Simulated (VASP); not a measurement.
# TiAl₃: band structure

TiAl₃, Pmm2 (no. 25), 4 atoms in the cell. RevPBE; PAW potentials Ti_sv, Al (PBE set).

What the run is for: bands; Route: KPOINTS_OPT.

## Input

INCAR:
```
ALGO = Normal
EDIFF = 1E-7
ENCUT = 550
GGA = RE
GGA_COMPAT = F
ISMEAR = 0
KPAR = 2
LASPH = T
LCHARG = F
LMAXMIX = 4
LREAL = F
LWAVE = F
NBANDS = 24
NELM = 120
PREC = Accurate
SIGMA = 0.04
```

KPOINTS:
```
Automatic mesh
0
Gamma
  15 9 9
  0 0 0
```

KPOINTS_OPT:
```
path GXSYGZURTZ,YT,UX,SR
12
line-mode
reciprocal
 0.0000000000  0.0000000000  0.0000000000  G
 0.5000000000  0.0000000000  0.0000000000  X

 0.5000000000  0.0000000000  0.0000000000  X
 0.5000000000  0.5000000000  0.0000000000  S

 0.5000000000  0.5000000000  0.0000000000  S
 0.0000000000  0.5000000000  0.0000000000  Y

 0.0000000000  0.5000000000  0.0000000000  Y
 0.0000000000  0.0000000000  0.0000000000  G

 0.0000000000  0.0000000000  0.0000000000  G
 0.0000000000  0.0000000000  0.5000000000  Z

 0.0000000000  0.0000000000  0.5000000000  Z
 0.5000000000  0.0000000000  0.5000000000  U

 0.5000000000  0.0000000000  0.5000000000  U
 0.5000000000  0.5000000000  0.5000000000  R

 0.5000000000  0.5000000000  0.5000000000  R
 0.0000000000  0.5000000000  0.5000000000  T

 0.0000000000  0.5000000000  0.5000000000  T
 0.0000000000  0.0000000000  0.5000000000  Z

 0.0000000000  0.5000000000  0.0000000000  Y
 0.0000000000  0.5000000000  0.5000000000  T

 0.5000000000  0.0000000000  0.5000000000  U
 0.5000000000  0.0000000000  0.0000000000  X

 0.5000000000  0.5000000000  0.0000000000  S
 0.5000000000  0.5000000000  0.5000000000  R
```

POSCAR:
```
TiAl3
1.0
    2.8396770000      0.0000000000      0.0000000000
    0.0000000000      4.6812640000      0.0000000000
    0.0000000000      0.0000000000      4.9007420000
Ti Al
1 3
Direct
    0.0000000000      0.5000000000      0.1659160000
    0.0000000000      0.0000000000      0.8359000000
    0.5000000000      0.0000000000      0.3309120000
    0.5000000000      0.5000000000      0.6672710000
```

Commands:
```
cat potpaw_PBE.64/Ti_sv/POTCAR potpaw_PBE.64/Al/POTCAR > POTCAR
mpirun -np 2 vasp_std > vasp.out
```

## Result

- Smallest gap over path and mesh (eV): 0.000
- Fermi level (eV): 8.125

VASP 6.6.1 took 179 s on 2 cores (Intel Xeon Platinum 8259CL @ 2.50GHz (Skylake/Cascade Lake)), a shared host.
